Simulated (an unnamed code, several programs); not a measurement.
YN (NiAs type), relaxed with r2SCAN in the unnamed code (plane waves, PAW): the symmetry is P6_3/mmc (No. 194, hexagonal); conventional cell a = 3.402 Å, c = 5.972 Å, 14.97 Å³ an atom. Y is surrounded by 6 N at 2.47 Å; N is surrounded by 6 Y at 2.47 Å. The cell was then scaled with its shape and fractional coordinates held, which makes it stiffer than a relaxed compression. All values are calculated for a non-magnetic cell, which may be hypothetical.

| V (Å³/atom) | E (meV/atom) |
| --- | --- |
| 14.068 | 29.32 |
| 14.966 | 0.00 |
| 15.415 | 6.25 |
| 15.864 | 23.83 |

Q: Pass a cubic E = c₀ + c₁u + c₂u² + c₃u³, with u = V − 15.078 Å³, through these points.

A: c₀ = 0.39, c₁ = +7.096, c₂ = 31.744, c₃ = -3.6042 (meV and Å³).

Q: Where is the minimum, and what bulk modulus follows?

A: dE/du = 0 at u = -0.110, so V₀ = 14.97 Å³. B = V₀ d²E/dV² = 14.97 × (2c₂ + 6c₃u) = 14.97 × 65.861 = 986 meV/Å³, and 1 meV/Å³ is 0.16022 GPa: 158 GPa. A third-order Birch-Murnaghan fit to all five points gives 14.97 Å³ and 157 GPa.

Q: Predict the energy and the pressure at the withheld volume, 14.517 Å³.

A: With u = -0.561: E ≈ 7.04 meV and P = −dE/dV ≈ +5.11 GPa. The run gives 6.97 meV and, from its stress, +5.09 GPa.

Time and hardware: 5 of the runs behind this (r2SCAN single point; inputs of 4 atoms) took 2.8 to 3.5 s of wall time each (median 3.2 s), on 2 threads of Arm Neoverse V2. Launch command: `dft run input.yaml --threads 2 --pin off --max-ram 2764MiB --backend cpu --events-out ev --progress --plain --runs-dir out`. The hosts were shared, so the times are rough. The unnamed code was a development build.
